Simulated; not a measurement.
The elements of this relaxed trial crystal are hidden behind letters.

```
lattice vectors (Å)
   4.0439    0.0000    0.0000
  -2.0219    3.5021    0.0000
   0.0000    0.0000    5.6775
fractional positions
X 0.3333 0.6667 0.2935
X 0.6667 0.3333 0.7065
Z 0.0000 0.0000 0.0000
```

Computed with an electronic-structure code, DFT PBE, scalar-relativistic, plane waves, PAW. Plane waves to 420 eV, a 12×12×6 mesh through Γ for the 3-atom cell and 0.10 eV Gaussian smearing; no spin polarisation.

| Property | Result |
| --- | --- |
| Space group | P-3m1 (No. 164) |
| Conventional cell | a = 4.044 Å, c = 5.677 Å |
| Volume per atom | 26.80 Å³ |
| Density | 5.40 g/cm³ |
| Energy over the elements | −0.30 eV/atom |
| Gap on the 12×12×6 mesh of the 3-atom cell | 0 eV (a metal) |

Energies are uncorrected and count from the elements' standard states at the same level.

Q: X is a p-block element of period 5 and Z is a p-block element of period 3. Which elements are they?

A: X = In, Z = S, so the formula is In2S, here in the anti-cadmium iodide type. Density times volume gives a mean mass of 5.40 × 26.80/1.6605 = 87.2 u per atom, and this set has 87.2 u. Among the elements that the hints allow, noble gases aside, only these give it. Around In lie 3 S at 2.87 Å and 3 In at 3.31 Å; S has 6 In at 2.87 Å.

A structure relaxed within its symmetry needn't be a true minimum.

Time and hardware: of two of the runs behind this (PBE cell relaxation; inputs of 3 atoms), the shorter took 9.6 s of wall time and the longer 57 s, on one thread of Intel Xeon Platinum 8259CL (Skylake/Cascade Lake). Launch command: `dft run input.yaml --threads 1 --pin off --max-ram 2560MiB --backend cpu --events-out ev --progress --plain --runs-dir out`. The hosts were shared with other jobs. The program was a development build.
